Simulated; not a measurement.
input.yaml

```yaml
crystal:
  lattice:
    - [3.0842140762, 0.0, 0.0]
    - [0.0, 3.0842140762, 0.0]
    - [0.0, 0.0, 3.0842140762]
  atoms:
    - { symbol: Tl, position: [0.0, 0.0, 0.0] }
hamiltonian:
  xc: lda
  pseudopotentials:
    kind: paw
    paw:
      Tl: "pseudopotentials/Tl.paw"
basis:
  ecutwfc: 420
  fft_grid_basis: typed
kpoints:
  mp_grid: { grid: [12, 12, 12], shift: [0, 0, 0] }
magnetization:
  spin_polarized: false
scf:
  occupations: { method: fermi_dirac, width: 0.1 }
  lower_state_search: "off"
output:
  stress: true
  write_density: true
  write_potential: true
  elf: true
  volumetric_format: npy
```

Terminal output

```
Warning: the record states the generating functional pbe (its physics header spells it `PBE`), which answers neither for hamiltonian.xc's functional nor for the lda family's — results may be inconsistent (PPs are generated against a specific XC)
Engine: dft, aarch64-unknown-linux-gnu
Pseudopotentials: kind: paw
Pseudopotential: Tl, paw, valence charge 13, recommended cutoff 420 eV (normal) 
Functional definition: SPW92
  exchange = slater_x
  correlation = pw_c
Crystal: 1 atoms, lattice volume = 29.338 Å³
Basis set: ecut = 420 eV, 587 PW (Γ)
Bands: 11, of which v1, the nominal top of the filled ones, is band 7 counted from 1 (6 counted from 0)
Symmetry: 48 space group operations
Space group: Pm-3m (ITA 221), of the structure as read, at distance tolerance 3.1e-5 Å
k-points: 84 of 1728
Non-local potential: Tl, projectors of the file, l = 0: 2, l = 1: 2, l = 2: 2, l = 3: 1
PAW form: soft (Blöchl's): semilocal exchange-correlation on the pseudo side does not see the compensation charge
PAW frozen core: Tl, regenerated for the run's functional, and the local potential with it (the file was generated under x = pbe(κ = 0.804, μ = 0.2195149727645171), c = pbe(β = 0.06672455060314922))
PAW one-centre angular grid: Tl, 590 points (default); XC on 64 Gauss nodes
Initial density: superposition of atomic densities (neutral atoms: chi_scale 0, normalization atom), corrected by the library's trained network
Initial wavefunctions: pseudopotential atomic-orbital guess
Functional: x = slater, c = lda
SCF iter   1: F=—  HF=-11146.469166 eV  |F-HF|=—  |Δ(HF+E_count)|=         —  Δρ=4.66e-3  dr2=5.06e-3  ethr=1.77e-3  ⟨swp⟩=5.3  Hψ=5853  notcnv=0
SCF iter   2: F=—  HF=-11146.466663 eV  |F-HF|=—  |Δ(HF+E_count)|=   2.50e-3  Δρ=1.99e-3  dr2=9.78e-4  ethr=3.89e-5  ⟨swp⟩=2.0  Hψ=2085  notcnv=0
SCF iter   3: F=—  HF=-11146.466266 eV  |F-HF|=—  |Δ(HF+E_count)|=   3.96e-4  Δρ=1.85e-4  dr2=9.10e-6  ethr=7.53e-6  ⟨swp⟩=2.0  Hψ=1403  notcnv=0
SCF iter   4: F=—  HF=-11146.466264 eV  |F-HF|=—  |Δ(HF+E_count)|=   2.39e-6  Δρ=4.41e-5  dr2=4.19e-7  ethr=7.00e-8  ⟨swp⟩=2.0  Hψ=1444  notcnv=0
iter 5 did not close the SCF: its close was put off for the readings that it lacked (scf_convergence_deferred on its scf_iter line)
SCF iter   5: F=-11146.466264 eV  HF=-11146.466264 eV  |F-HF|=3.32e-9  |Δ(HF+E_count)|=   1.33e-8  Δρ=7.80e-6  dr2=5.89e-9  ethr=3.22e-9  ⟨swp⟩=2.1  Hψ=1423  notcnv=0
SCF iter   6: F=-11146.466264 eV  HF=-11146.466264 eV  |F-HF|=2.00e-11  |Δ(HF+E_count)|=   3.67e-9  Δρ=5.39e-7  dr2=4.33e-11  ethr=4.53e-11  ⟨swp⟩=4.7  Hψ=4438  notcnv=0
SCF 1 converged in 6 iterations: F = -11146.466264 eV  dr2 = 4.33e-11
SCF converged after 6 iterations
Free energy (F): -11146.466264 eV
Harris-Foulkes:  -11146.466264 eV  (|F-HF|=2.00e-11)
Internal energy: -11146.450522 eV  (E = F + TS)
E sigma→0 (E₀):  -11146.458393 eV
Entropy (-TS):   -0.015742 eV (-15.742 meV/atom)
Fermi energy:    9.677113 eV
--- Per-component energies (eV) ---
  E_band       = -3.131411
  E_kinetic    = 334.134866
  E_local      = -930.061134  (includes V_loc(G=0)·N_el)
  E_nonlocal   = 321.269820
  E_hartree    = 345.136442
  E_xc         = -228.906113
  E_vxc        = -143.110441  (∫ρ·V_xc dr)
  E_paw        = -9868.525238  (= ΣΔE_a)
  E_vpaw       = -275.637267  (= ΣTr[D̂ρ^β])
  E_aug_tail   = 0.000032  (compensation charges beyond the density's cutoff)
  E_ewald      = -1119.357636
  E_core_change = -0.141561  (= ΣΔE_core)
  E_smearing   = -0.015742  (= −TS)
  E_closure    = -0.000000  (closes the sum)
  Σ components = -11146.466264   (vs F -11146.466264, Δ=0.00e0)
--- Stress (GPa, compression-positive) ---
        0.147747       0.000000      -0.000000
        0.000000       0.147747       0.000000
        0.000000       0.000000       0.147747
  P = ⅓ Tr σ = 0.1477 GPa (1.477 kbar)
--- Band table (eV; the first three rows and the last of 84) ---
  k-point 0: bands = ["-2.6945", "-2.6945", "-1.4096", "-1.4096", "-1.4096", "-0.5487", "16.8379", "16.8379", "16.8379", "20.1539", "21.7109"]
  k-point 1: bands = ["-2.6885", "-2.6405", "-1.4356", "-1.4356", "-1.4074", "-0.4288", "15.5236", "16.9889", "16.9889", "20.6109", "21.7122"]
  k-point 2: bands = ["-2.6721", "-2.5031", "-1.5059", "-1.5059", "-1.4014", "-0.0545", "13.3070", "17.4244", "17.4244", "20.9114", "21.7154"]
  k-point 83: bands = ["-2.2723", "-2.2723", "-2.2723", "-1.0120", "-1.0120", "9.7375", "11.7440", "11.7440", "11.7440", "16.8462", "18.0325"]
```

Time and hardware: the run behind this took 1.3 s of wall time on 2 threads (processor not recorded). The program was a development build.
